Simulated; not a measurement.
All numbers below come from DFT PBE, scalar-relativistic, plane waves, PAW. Cutoff 420 eV, Γ-centred meshes of about 0.25 Å⁻¹ or finer for metals and 0.3 Å⁻¹ for insulators (2π included), Gaussian smearing. Collinear spin where magnetic atoms keep a moment.

These are static total energies at zero pressure.

Two relaxed structures of NbAg₃Te₃:

A. (no moments)

```yaml
crystal:
  lattice:
    - [3.35373, 0.00000, 0.00000]
    - [0.00000, 5.40675, 0.00000]
    - [0.00000, 0.00000, 10.49731]
  atoms:
    - { symbol: Nb, position: [0.50000, 0.00000, 0.00000] }
    - { symbol: Ag, position: [0.00000, 0.50000, 0.72330] }
    - { symbol: Ag, position: [0.00000, 0.50000, 0.27670] }
    - { symbol: Ag, position: [0.00000, 0.50000, 0.00000] }
    - { symbol: Te, position: [0.50000, 0.50000, 0.50000] }
    - { symbol: Te, position: [0.00000, 0.00000, 0.20999] }
    - { symbol: Te, position: [0.00000, 0.00000, 0.79001] }
```

B. (no moments)

```yaml
crystal:
  lattice:
    - [3.89009, 0.00000, 0.00000]
    - [0.00000, 3.89009, 0.00000]
    - [0.00000, 0.00000, 12.41478]
  atoms:
    - { symbol: Nb, position: [0.00000, 0.00000, 0.50000] }
    - { symbol: Ag, position: [0.00000, 0.00000, 0.00000] }
    - { symbol: Ag, position: [0.50000, 0.50000, 0.38854] }
    - { symbol: Ag, position: [0.50000, 0.50000, 0.61145] }
    - { symbol: Te, position: [0.50000, 0.50000, 0.00000] }
    - { symbol: Te, position: [0.00000, 0.00000, 0.28447] }
    - { symbol: Te, position: [0.00000, 0.00000, 0.71553] }
```

Question: Which would you expect to be lower, and how large is the difference?

Answer: A is lower, by 39 meV/atom. A has space group Pmmm (No. 47), 27.2 Å³/atom and no gap on its mesh; B has space group P4/mmm (No. 123), 26.8 Å³/atom and no gap. Counting Te atoms around Ag and Nb (those within 1.25 times the shortest such distance or 1.15 times the sum of covalent radii; the shortest distance is added where it is long for a bond; a slash parts the counts of unlike sites), A has Nb 4, Ag 4/4 from 3.5 Å and B has Nb 2, Ag 4. Even the lower one lies +0.13 eV/atom against the reference forms of the elements (uncorrected), so neither is stable at this level. In A, Nb has 4 Te at 2.77 Å, 4 Ag at 3.18 Å and 2 Nb at 3.35 Å; around Ag on a site of symmetry mm2 lie 4 Te at 2.79–2.88 Å, 1 Ag at 2.90 Å and 2 Ag at 3.35 Å; Te on a site of symmetry mmm is surrounded by 4 Ag at 2.88 Å and 2 Te at 3.35 Å; 2 more sites not described. In B, Nb is surrounded by 2 Te at 2.68 Å and 8 Ag at 3.08 Å; Ag on a site of symmetry 4/mmm has 4 Te at 2.75 Å; Te on a site of symmetry 4/mmm is surrounded by 4 Ag at 2.75 Å; 2 more sites not described. Both come from trial cells of a structure search, whose lowest cell (R3m, 25.3 Å³/atom) lies 61 meV/atom below the lower of the two.

These runs have no spin–orbit coupling, which can matter for Te. Trial moments fell under 0.15 μB along the way in Pmmm and P4/mmm; another start might hold them. Cells relaxed within their symmetry can be saddle points. Some types were kept out of the candidates beforehand, so the set may lack a known form.

Wall-clock times with 7 atoms in the input, where recorded: PBE single point (2 runs), 37 to 64 s each on one thread; PBE cell relaxation (3 runs), 30 s to 7.9 min each on 1 to 4 threads. They ran on AMD EPYC 7R43 (Zen 3). Launch command of the longest: `dft run input.yaml --threads 1 --pin off --max-ram 2560MiB --backend cpu --events-out ev --progress --plain --runs-dir out`. This isn't a like-for-like benchmark. The hosts were shared, so the times are rough. The program was a development build.
